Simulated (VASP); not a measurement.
# HgTe (P3_221) in VASP: single point with LDA

Aim: the single point of HgTe with LDA.

Everything below comes from runs of VASP 6.6.1. Logs are shortened: lines on timing, memory, paths and dates and some standing lists are left out, and cuts for length are marked.

### 1 The structure

Symmetry: P3_221, No. 154, trigonal system. The conventional cell has a = 4.437 Å, b = 4.437 Å, c = 10.063 Å, α = 90.00°, β = 90.00°, γ = 120.00°. Hg (site symmetry 2) has 4 Te at 2.72 to 3.04 Å as nearest neighbours. Around Te (site symmetry 2) lie 4 Hg at 2.72 to 3.04 Å.

The cell was built by a generator and needn't be a form met in nature.

### 2 Single point, LDA

The input, INCAR:

```
SYSTEM = HgTe
  PREC = Accurate
  ENCUT = 520
  EDIFF = 1E-6
  ISMEAR = 0
  SIGMA = 0.03
  LREAL = .False.
  LASPH = .True.
  NELM = 100
  ALGO = Fast
  ISIF = 2
  LWAVE = .False.
  LCHARG = .False.
  NBANDS = 36
```

The input, KPOINTS:

```
regular mesh
0
Gamma
  9 9 4
  0 0 0
```

The input, POSCAR:

```
HgTe
1.0
    4.4365371250      0.0000000000      0.0000000000
   -2.2182685625      3.8421538551      0.0000000000
    0.0000000000      0.0000000000     10.0628997398
Hg Te
3 3
Direct
    0.6415137318      0.6415137318      0.0000000000
    0.3584862682      0.0000000000      0.6666666667
    0.0000000000      0.3584862682      0.3333333333
    0.5491849265      0.5491849265      0.5000000000
    0.4508150735      0.0000000000      0.1666666667
    0.0000000000      0.4508150735      0.8333333333
```

Potentials or basis: VASP PAW LDA potentials, release 64 (Hg, Te).

Launch:

```bash
> cat potpaw_LDA.64/Hg/POTCAR potpaw_LDA.64/Te/POTCAR > POTCAR
> mpirun -np 1 vasp_std > vasp.out
```

OUTCAR:

```text
SYSTEM = HgTe
   PREC = Accurate
   ENCUT = 520
   EDIFF = 1E-6
   ISMEAR = 0
   LREAL = .False.
   LASPH = .True.
   NELM = 100
   ISIF = 2

 ion  position               nearest neighbor table
   1  0.642  0.642  0.000-   6 2.72   5 2.72   6 3.04   5 3.04   5 3.54   6 3.54
   2  0.358  0.000  0.667-   6 2.72   4 2.72   6 3.04   4 3.04   6 3.54   4 3.54
   3  0.000  0.358  0.333-   5 2.72   4 2.72   5 3.04   4 3.04   5 3.54   4 3.54
   4  0.549  0.549  0.500-   3 2.72   2 2.72   3 3.04   2 3.04   2 3.54   3 3.54
   5  0.451  0.000  0.167-   3 2.72   1 2.72   3 3.04   1 3.04   3 3.54   1 3.54
   6  0.000  0.451  0.833-   2 2.72   1 2.72   2 3.04   1 3.04   2 3.54   1 3.54

  LATTYP: Found a hexagonal cell.
 ALAT       =     4.4365371250
 C/A-ratio  =     2.2681878808

  Lattice vectors:

 A1 = (   4.4365371250,   0.0000000000,   0.0000000000)
 A2 = (  -2.2182685625,   3.8421538551,   0.0000000000)
 A3 = (   0.0000000000,   0.0000000000,  10.0628997398)

Analysis of symmetry for initial positions (statically):
=====================================================================
 Subroutine PRICEL returns:
 Original cell was already a primitive cell.

 Routine SETGRP: Setting up the symmetry group for a
 hexagonal supercell.

 Subroutine GETGRP returns: Found  6 space group operations
 (whereof  2 operations were pure point group operations)
 out of a pool of 24 trial point group operations.

The static configuration has the point symmetry C_2 .
 The point group associated with its full space group is D_3 .

Analysis of symmetry for dynamics (positions and initial velocities):
=====================================================================
 Subroutine PRICEL returns:
 Original cell was already a primitive cell.

 Routine SETGRP: Setting up the symmetry group for a
 hexagonal supercell.

 Subroutine GETGRP returns: Found  6 space group operations
 (whereof  2 operations were pure point group operations)
 out of a pool of 24 trial point group operations.

The dynamic configuration has the point symmetry C_2 .
 The point group associated with its full space group is D_3 .

 Subroutine INISYM returns: Found  6 space group operations
 (whereof  2 operations are pure point group operations),
 and found     1 'primitive' translations

----------------------------------------------------------------------------------------

                                     Primitive cell

  volume of cell :     171.5308

  direct lattice vectors                    reciprocal lattice vectors
     4.436537125  0.000000000  0.000000000     0.225401022  0.130135340  0.000000000
    -2.218268563  3.842153855  0.000000000     0.000000000  0.260270681  0.000000000
     0.000000000  0.000000000 10.062899740     0.000000000  0.000000000  0.099374934

  length of vectors
     4.436537125  4.436537125 10.062899740     0.260270681  0.260270681  0.099374934

  position of ions in fractional coordinates (direct lattice)
     0.641513732  0.641513732  0.000000000
     0.358486268  0.000000000  0.666666667
     0.000000000  0.358486268  0.333333333
     0.549184926  0.549184926  0.500000000
     0.450815074  0.000000000  0.166666667
     0.000000000  0.450815074  0.833333333

  ion indices of the primitive-cell ions
   primitive index   ion index
                 1           1
                 2           2
                 3           3
                 4           4
                 5           5
                 6           6

----------------------------------------------------------------------------------------

 KPOINTS: regular mesh

Automatic generation of k-mesh.
 Grid dimensions read from file:
 generate k-points for:    9    9    4

 Generating k-lattice:

  Cartesian coordinates                     Fractional coordinates (reciprocal lattice)
     0.025044558  0.014459482  0.000000000     0.111111111  0.000000000  0.000000000
     0.000000000  0.028918965  0.000000000     0.000000000  0.111111111  0.000000000
     0.000000000  0.000000000  0.024843734     0.000000000  0.000000000  0.250000000

  Length of vectors
     0.028918965  0.028918965  0.024843734

  Shift w.r.t. Gamma in fractional coordinates (k-lattice)
     0.000000000  0.000000000  0.000000000

 Subroutine IBZKPT returns following result:
 ===========================================

 Found     43 irreducible k-points:

 Following reciprocal coordinates:
            Coordinates               Weight
  0.000000  0.000000  0.000000      1.000000
  0.111111 -0.000000  0.000000      6.000000
  0.222222 -0.000000  0.000000      6.000000
  0.333333  0.000000  0.000000      6.000000
  0.444444 -0.000000  0.000000      6.000000
  0.111111  0.111111  0.000000      6.000000
[... 16 lines left out ...]
  0.222222  0.111111  0.250000     12.000000
 -0.111111  0.333333  0.250000     12.000000
 [... further k-points ...]
   k-points           NKPTS =     43   k-points in BZ     NKDIM =     43   number of bands    NBANDS=     36
   number of dos      NEDOS =    301   number of ions     NIONS =      6
   total plane-waves  NPLWV = 103680
   dimension x,y,z NGX =    36 NGY =   36 NGZ =   80
   dimension x,y,z NGXF=    72 NGYF=   72 NGZF=  160
   ions per type =               3   3
   NGX,Y,Z   is equivalent  to a cutoff of  13.49, 13.49, 13.22 a.u.
   NGXF,Y,Z  is equivalent  to a cutoff of  26.98, 26.98, 26.43 a.u.
 SYSTEM =  HgTe
   PREC   = accura    normal or accurate (medium, high low for compatibility)
   ISTART =      0    job   : 0-new  1-cont  2-samecut
   ICHARG =      2    charge: 1-file 2-atom 10-const
   ISPIN  =      1    spin polarized calculation?
   LNONCOLLINEAR =      F non collinear calculations
   LSORBIT =      F    spin-orbit coupling
   LASPH  =      T    aspherical Exc in radial PAW
   ENCUT  =  520.0 eV  38.22 Ry    6.18 a.u.   8.25  8.25 18.71*2*pi/ulx,y,z
   NELM   =    100;   NELMIN=  2; NELMDL= -5     # of ELM steps
   EDIFF  = 0.1E-05   stopping-criterion for ELM
   LREAL  =      F    real-space projection
   EDIFFG = 0.1E-04   stopping-criterion for IOM
   NSW    =      0    number of steps for IOM
   IBRION =     -1    ionic relax: 0-MD 1-quasi-New 2-CG
   NFREE  =      0    steps in history (QN), initial steepest desc. (CG)
   ISIF   =      2    stress and relaxation
   ISYM   =      2    0-nonsym 1-usesym 2-fastsym
   POTIM  = 0.5000    time-step for ionic-motion
   TEBEG  =    0.0;   TEEND  =   0.0 temperature during run
   PSTRESS=    0.0 pullay stress
   NELECT =      54.0000    total number of electrons
   NUPDOWN=      -1.0000    fix difference up-down
   EMIN   =  10.00;   EMAX   =-10.00  energy-range for DOS
   EFERMI =   0.00;   METHOD = LEGACY
   ISMEAR =     0;   SIGMA  =   0.03  broadening in eV -4-tet -1-fermi 0-gaus
   EFERMI_NEDOS =   21; number of points for ismear=-14 and -15
   IALGO  =     68    algorithm
   IMIX   =      4    mixing-type and parameters
     AMIX     =   0.40;   BMIX     =  1.00
     AMIX_MAG =   1.60;   BMIX_MAG =  1.00
  volume/ion in A,a.u.               =      28.59       192.92
  Fermi-wavevector in a.u.,A,eV,Ry     =   1.113676  2.104542 16.874946  1.240274
  Thomas-Fermi vector in A             =   2.250263
   LORBIT       =      0    0 simple, 1 ext, 2 COOP (PROOUT), +10 PAW based schemes
   GGA     = CA    functional components
   LHFCALC =     F    Hartree Fock is set to
   AEXX    =    0.0000 exact exchange contribution
   IVDW    =     0    specifies the selected vdW correction
   LEPSILON=     F    determine dielectric tensor
   LRPA    =     F    only Hartree local field effects (RPA)
 non-spin polarized calculation
 RMM-DIIS sequential band-by-band and
 Gauss-broadening in eV      SIGMA  =   0.03
  energy-cutoff  :      520.00
  volume of cell :      171.53
 maximum number of plane-waves:      4638
 NGX is ok and might be reduce to    36
   NGX = 17   NGY = 17   NGZ = 37

 number of electron      53.9999998 magnetization

 Free energy of the ion-electron system (eV)
  ---------------------------------------------------
  ext. energy  EPLUGINS =         0.00000000
  ---------------------------------------------------
  free energy    TOTEN  =       -14.90297299 eV

  energy without entropy =      -14.90297299  energy(sigma->0) =      -14.90297299

 E-fermi :   4.5613     XC(G=0): -10.0473

 val. band max:        4.4035814472   @ k =   0.0000   0.0000   0.5000
 cond. band min:       4.7742949402   @ k =   0.0000   0.0000   0.0000
 fundamental gap:      0.3707134930
 Fermi energy:         4.5612575198

 k-point     1 :       0.0000    0.0000    0.0000
  band No.  band energies     occupation
      1      -8.1578      2.00000
      2      -7.1704      2.00000
      3      -7.1704      2.00000
      4      -3.2385      2.00000
      5      -3.2385      2.00000
      6      -3.0076      2.00000
[... 28 lines left out ...]
     35       8.7716      0.00000
     36       9.7055      0.00000

 k-point     2 :       0.1111   -0.0000    0.0000
  band No.  band energies     occupation
      1      -8.0774      2.00000
      2      -7.1519      2.00000
      3      -7.1329      2.00000
      4      -3.2648      2.00000
      5      -3.2551      2.00000
      6      -3.0295      2.00000
[... 28 lines left out ...]
     35       9.2434      0.00000
     36      10.1725      0.00000

 k-point     3 :       0.2222   -0.0000    0.0000
  band No.  band energies     occupation
      1      -7.8545      2.00000
      2      -7.1124      2.00000
      3      -7.0344      2.00000
      4      -3.2825      2.00000
      5      -3.2510      2.00000
      6      -3.0084      2.00000
[... 28 lines left out ...]
     35       9.6073      0.00000
     36       9.9367      0.00000

 k-point     4 :       0.3333    0.0000    0.0000
  band No.  band energies     occupation
      1      -7.5511      2.00000
      2      -7.0851      2.00000
      3      -6.9200      2.00000
      4      -3.2521      2.00000
      5      -3.2127      2.00000
      6      -3.0114      2.00000
[... 28 lines left out ...]
     35      10.3285      0.00000
     36      10.5768      0.00000

 k-point     5 :       0.4444   -0.0000    0.0000
  band No.  band energies     occupation
      1      -7.2845      2.00000
      2      -7.1018      2.00000
      3      -6.8522      2.00000
      4      -3.1961      2.00000
      5      -3.1524      2.00000
      6      -3.0319      2.00000
[... 655 lines left out ...]
 k-point    22 :       0.1111    0.1111    0.2500
  band No.  band energies     occupation
      1      -7.8634      2.00000
      2      -7.4110      2.00000
      3      -6.8204      2.00000
      4      -3.4394      2.00000
      5      -3.1152      2.00000
      6      -2.9950      2.00000
[... 28 lines left out ...]
     35       9.6041      0.00000
     36      10.1368      0.00000

 k-point    23 :       0.2222    0.1111    0.2500
  band No.  band energies     occupation
      1      -7.6189      2.00000
      2      -7.2380      2.00000
      3      -6.8475      2.00000
      4      -3.4098      2.00000
      5      -3.0850      2.00000
      6      -2.9480      2.00000
[... 28 lines left out ...]
     35       9.8355      0.00000
     36      10.1483      0.00000

 k-point    24 :      -0.1111    0.3333    0.2500
  band No.  band energies     occupation
      1      -7.6033      2.00000
      2      -7.2796      2.00000
      3      -6.8176      2.00000
      4      -3.4034      2.00000
      5      -3.0928      2.00000
      6      -2.9571      2.00000
[... 28 lines left out ...]
     35       9.9522      0.00000
     36      10.1399      0.00000

 [... further k-points ...]

------------------------ aborting loop because EDIFF is reached ----------------------------------------

  FORCE on cell =-STRESS in cart. coord.  units (eV):
  Direction    XX          YY          ZZ          XY          YZ          ZX
  --------------------------------------------------------------------------------------
  -------------------------------------------------------------------------------------
  Total        0.4132135      0.4132135      0.4755186      0.0000000      0.0000000      0.0000000
  in kB        3.8596065      3.8596065      4.4415652      0.0000000      0.0000000      0.0000000
  external PRESSURE =       4.0535927 kB  Pullay stress =       0.0000000 kB

 VOLUME and BASIS-vectors are now :
 -----------------------------------------------------------------------------
  energy-cutoff  :      520.00
  volume of cell :      171.53
      direct lattice vectors                 reciprocal lattice vectors
     4.436537125  0.000000000  0.000000000     0.225401022  0.130135340  0.000000000
    -2.218268563  3.842153855  0.000000000     0.000000000  0.260270681  0.000000000
     0.000000000  0.000000000 10.062899740     0.000000000  0.000000000  0.099374934

 POSITION                                       TOTAL-FORCE (eV/Angst)
 -----------------------------------------------------------------------------------
      1.42305      2.46479      0.00000        -0.006804     -0.011784     -0.000000
      1.59044      0.00000      6.70860         0.013607     -0.000000      0.000000
     -0.79522      1.37736      3.35430        -0.006804      0.011784     -0.000000
      1.21824      2.11005      5.03145         0.027775      0.048107     -0.000000
      2.00006      0.00000      1.67715        -0.055549     -0.000000     -0.000000
     -1.00003      1.73210      8.38575         0.027775     -0.048107     -0.000000
 -----------------------------------------------------------------------------------
    total drift:                                0.000003      0.000006     -0.000000

  FREE ENERGIE OF THE ION-ELECTRON SYSTEM (eV)
  ---------------------------------------------------
  free  energy   TOTEN  =       -14.9029729913 eV

  energy  without entropy=      -14.9029729913  energy(sigma->0) =      -14.90297299
```

Run time: 3.4 min. Hardware: 1 thread of Intel Xeon Platinum 8259CL at 2.50GHz (Skylake/Cascade Lake), shared host; peak memory 0.38 GiB.

Results:

* Free energy: -14.9030 eV
* Pressure: 0.4 GPa
* Largest force: 0.056 eV/Å
* Band gap on the k mesh: 0.37 eV, indirect (least direct gap 0.59 eV)

Forces in eV/Å, atoms in the order of the input:
```
Hg  -0.007 -0.012  0.000
Hg   0.014  0.000  0.000
Hg  -0.007  0.012  0.000
Te   0.028  0.048  0.000
Te  -0.056  0.000  0.000
Te   0.028 -0.048  0.000
```

Levels at points of the mesh, in eV from the valence-band top:
```
           k point  band 25  band 26  band 27  band 28  band 29  band 30
(0.00, 0.00, 0.00)    -0.24    -0.22    -0.22     0.37     2.11     2.11
(0.00, 0.00, 0.50)    -0.23    -0.23     0.00     1.40     1.40     1.98
```

Caveat: spin-orbit coupling is left out, which moves the levels of the heavy elements; an odd mesh through Γ misses points on the zone boundary, where band edges often lie.
